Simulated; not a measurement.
Trial structure of GaN, not yet relaxed:

```xyz
8
Lattice="2.0650 -1.9916 0.0000 2.0650 1.9916 0.0000 -1.8488 0.0000 8.8468" Properties=species:S:1:pos:R:3 pbc="T T T"
Ga   -0.9244    0.0000    4.4234
Ga    0.0000    0.0000    0.0000
Ga    0.6784   -0.2568    6.6351
Ga    1.6028    0.2568    2.2117
N     0.4557   -0.6731    3.2952
N     2.7499   -0.6731    1.1282
N     1.8255    0.6731    5.5517
N    -0.4688    0.6731    7.7186
```

Computed with DFT PBE, scalar-relativistic, plane waves, PAW. Cutoff 420 eV; k points 6×6×2 on the computed 8-atom cell (Γ-centred); Gaussian smearing, width 0.10 eV; no spin polarisation.

Energies over the elements count from the elements' standard structures at the same level (N₂ as a molecule), with no fitted energy shifts.

Problem. What does a single point on this coarse mesh give?

Solution. The pressure is 73.2 GPa (the mean over three directions, positive in compression), the largest force is 2.30 eV/Å, and the energy is +0.51 eV/atom against the elements. The shortest distance is 1.77 Å.

Problem. Is it a good guess?

Solution. A rough one: relaxing gains about 0.54 eV/atom (the start's value is from the coarse mesh, so the gain is rough) in 18 ionic steps and ends at −0.02 eV/atom on the finer mesh. The symmetry stays C2/c (No. 15). The volume per atom grows by 32.4 %, from 9.1 to 12.0 Å³. The shortest distance goes from 1.77 Å (Ga–N) to 1.95 Å (Ga–N). Conventional cell: a = 4.418 Å, b = 4.371 Å, c = 10.003 Å, β = 94.1°. Ga on a site of symmetry -1 is surrounded by 4 N at 2.04–2.05 Å; around Ga on a site of symmetry 2 lie 4 N at 1.95–1.97 Å; N has 4 Ga at 1.95–2.05 Å.

The last run used a 12×12×4 mesh (in the run's order of axes) for its 8-atom cell and Gaussian smearing of 0.10 eV. The relaxation can't lower the symmetry of the start, and the grade says only how near the guess is to its own end. Symmetry constrained the relaxation, so the result can be a saddle point. Another cell of GaN relaxed alike, in F-43m, lies 0.41 eV/atom lower, so this cell isn't the stable form at this level.

Wall time of the runs, where recorded: PBE single point (3 runs, 8 atoms), 4.8 to 28 s each; PBE cell relaxation (3 runs, 2 to 8 atoms), 3.4 s to 4.9 min each. They ran on one thread of Arm Neoverse V1 or Arm Neoverse V2. Launch command: `dft run input.yaml --threads 1 --pin off --max-ram 2560MiB --backend cpu --events-out ev --progress --plain --runs-dir out`. This isn't a like-for-like benchmark. The hosts were shared, and the program was a development build.
